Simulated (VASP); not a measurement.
A run of VASP 6.6.1 is set up as follows.

INCAR

```
PREC = Accurate
ENCUT = 520
EDIFF = 1E-6
ISMEAR = 0
SIGMA = 0.03
LREAL = F
LASPH = T
NELM = 120
ALGO = Normal
ISIF = 2
LWAVE = F
LCHARG = F
LDIPOL = T
IDIPOL = 3
DIPOL = 0.5 0.5 0.500
GGA = PE
IBRION = 2
NSW = 90
EDIFFG = -0.01
KPAR = 8
```

The input KPOINTS:

```
regular mesh
0
Gamma
  7 7 1
```

POSCAR

```
Mg2Si
1.0
    4.4967607000      0.0000000000      0.0000000000
   -2.2483804000      3.8943090000      0.0000000000
    0.0000000000      0.0000000000     37.8652562200
Mg Si
14 7
Direct
    0.0000000000      0.0000000000      0.1848660400
    0.3333330000      0.6666670000      0.2333479800
    0.6666670000      0.3333330000      0.2818299300
    0.0000000000      0.0000000000      0.3303118700
    0.3333330000      0.6666670000      0.3787938100
    0.6666670000      0.3333330000      0.4272757600
    0.0000000000      0.0000000000      0.4757603500
    0.3333330000      0.6666670000      0.5242423000
    0.6666670000      0.3333330000      0.5727242400
    1.0000000000      1.0000000000      0.6212061900
    0.3333330000      0.6666670000      0.6696881300
    0.6666670000      0.3333330000      0.7181700700
    0.0000000000      0.0000000000      0.7666520200
    0.3333330000      0.6666670000      0.8151339600
    0.6666670000      0.3333330000      0.2091056900
    0.3333330000      0.6666670000      0.3060722300
    0.0000000000      0.0000000000      0.4030361100
    0.6666670000      0.3333330000      0.5000000000
    0.3333330000      0.6666670000      0.5969638900
    0.0000000000      0.0000000000      0.6939304300
    0.6666670000      0.3333330000      0.7908943100
```

Potentials or basis: VASP PAW PBE potentials, release 64 (Mg, Si).

Run with:

```console
$ cat potpaw_PBE.64/Mg/POTCAR potpaw_PBE.64/Si/POTCAR > POTCAR
$ mpirun -np 8 vasp_std > vasp.out
```

Q: Predict the energy gained by relaxing.

A: 6.3 meV/atom.

Q: Estimate the band gap on the k mesh.

A: 0.42 eV, indirect (least direct gap 1.12 eV).

Forces on the atoms (eV/Å):
```
Mg   0.000  0.000  0.004
Mg   0.000  0.000  0.004
Mg   0.000  0.000  0.004
Mg   0.000  0.000  0.005
Mg   0.000  0.000  0.002
Mg   0.000  0.000  0.004
Mg   0.000  0.000  0.004
Mg   0.000  0.000 -0.004
Mg   0.000  0.000 -0.004
Mg   0.000  0.000 -0.002
Mg   0.000  0.000 -0.005
Mg   0.000  0.000 -0.004
Mg   0.000  0.000 -0.004
Mg   0.000  0.000 -0.004
Si   0.000  0.000  0.002
Si   0.000  0.000  0.004
Si   0.000  0.000  0.005
Si   0.000  0.000  0.000
Si   0.000  0.000 -0.005
Si   0.000  0.000 -0.004
Si   0.000  0.000 -0.002
```

The PBE relaxation behind this (21 atoms in its input) needed 11 min (wall time) on 8 MPI ranks of Intel Xeon Platinum 8488C (Sapphire Rapids). The host was shared with other jobs, which can slow a run.
